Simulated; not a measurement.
# Notes on ScRu

```yaml
crystal:
  lattice:
    - [3.32296, 0.00000, 0.00000]
    - [0.00000, 3.32296, 0.00000]
    - [0.00000, 0.00000, 3.32296]
  atoms:
    - { symbol: Sc, position: [0.00000, 0.00000, 0.00000] }
    - { symbol: Ru, position: [0.50000, 0.50000, 0.50000] }
```

Single point with PBE, no spin polarisation. Cutoff 420 eV, PAW datasets, 10×10×10 Γ-centred k mesh, gaussian filling (width 0.0386 eV).

(1) What is the formation energy?

(2) What happens at the Fermi level?

(3) Is the cell too large or too small?

(4) Give the Bader charges.

Origin: a known structure type with other elements, at an estimated volume, so it need not be a known compound. Caveats: many states at the Fermi level without spin polarisation, so a magnetic state may lie lower.

## Answers

(1) -0.43 eV an atom against the elements' usual phases (free molecules for gases, crystals otherwise, with no correction for O₂ or N₂), so it is bound against them; other compounds may still compete. Relaxing would lower it.

(2) It is a metal, with about 2.7 states/eV a cell as the mean within 0.25 eV of the Fermi level, mostly Ru d (63 %) and Sc d (21 %).

(3) The pressure is -11.8 GPa (compression positive), so with the atoms held at these fractions the cell would first shrink.

(4) Bader charges in e: Sc +1.42, Ru -1.42. In the mean Sc gives up most and Ru takes most.

The run behind this (2 atoms in its input) took 9.5 s (wall time) on one thread (processor not recorded). The program was a development build.
